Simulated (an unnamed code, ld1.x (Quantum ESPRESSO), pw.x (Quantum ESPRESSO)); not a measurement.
**vanadium: does the PAW potential hold in the solid?**

| Quantity | Value |
| --- | --- |
| Element | vanadium |
| Generator | ld1.x (Quantum ESPRESSO) 7.5 |
| Type | PAW |
| Functional | PBE |
| Relativity | scalar-relativistic |
| Frozen core | [Ne] |
| Valence charge | 13 |
| Reference configuration | 3s2 3p6 3d3 4s2 4p0 |
| Partial waves | 3s (bound): rcut 1.25, rcutus 1.35 bohr; 4s (bound): rcut 1.25, rcutus 1.35 bohr; 3p (bound): rcut 1.40, rcutus 1.55 bohr; 4p (bound, empty): rcut 1.40, rcutus 1.55 bohr; 3d (bound): rcut 1.75, rcutus 2.25 bohr; 3d channel at 0.15 Ry: rcut 1.75, rcutus 2.25 bohr |
| Local potential | all-electron potential smoothed inside 1.90 bohr (lloc = -1) |
| Core correction | a·sin(br)/r model core inside 1.00 bohr |
| Augmentation charge | BESSEL, radius 1.05 bohr |

Crystal test: diamond V in pw.x 7.5, no spin, 9³ k-points, Fermi–Dirac smearing 0.01 Ry, cutoffs 75/600 Ry. The reference is all-electron LAPW (unnamed code) with the same functional, mesh and smearing; V0 and B0 come from Birch–Murnaghan fits to the pressures at five volumes. Errors are pseudo minus all-electron; Δ is the rms difference of the E(V) curves that follow from these fits, minima aligned, over ±6 % about the mean V0. Mesh and smearing are coarse, so the numbers serve the comparison and aren't converged zero-temperature values; the lattice is a test structure that the element need not adopt.

All-electron: a0 = 5.327 Å (V0 = 18.90 Å³/atom), B0 = 59.8 GPa.

How far does the potential miss the all-electron equation of state?

mean pressure error (GPa): +0.24; a0 (Å): 5.334; a0 error (%): +0.13; B0 error (%): -1.0; Δ (meV/atom): 1.0.

```csv
V (Å³/atom),P all-electron (GPa),P pseudo (GPa)
17.954,3.39,3.65
18.427,1.59,1.84
18.899,-0.00,0.23
19.371,-1.41,-1.18
19.844,-2.65,-2.43
```

At the middle volume, how do free energy and pressure move when the wave cutoff is lowered (ecutrho held at 600 Ry)?

```tsv
cutoff (Ry)	shift of F (meV/atom)	shift of P (GPa)
34	+236.8	-4.44
45	+91.4	-1.89
60	+7.7	-0.36
```

The run at the middle volume (35 k-points, 18 iterations) took about 62 s on one core of a shared host (AMD EPYC 7R43 64-Core Processor, 256 threads, 1004 GiB, load 100).
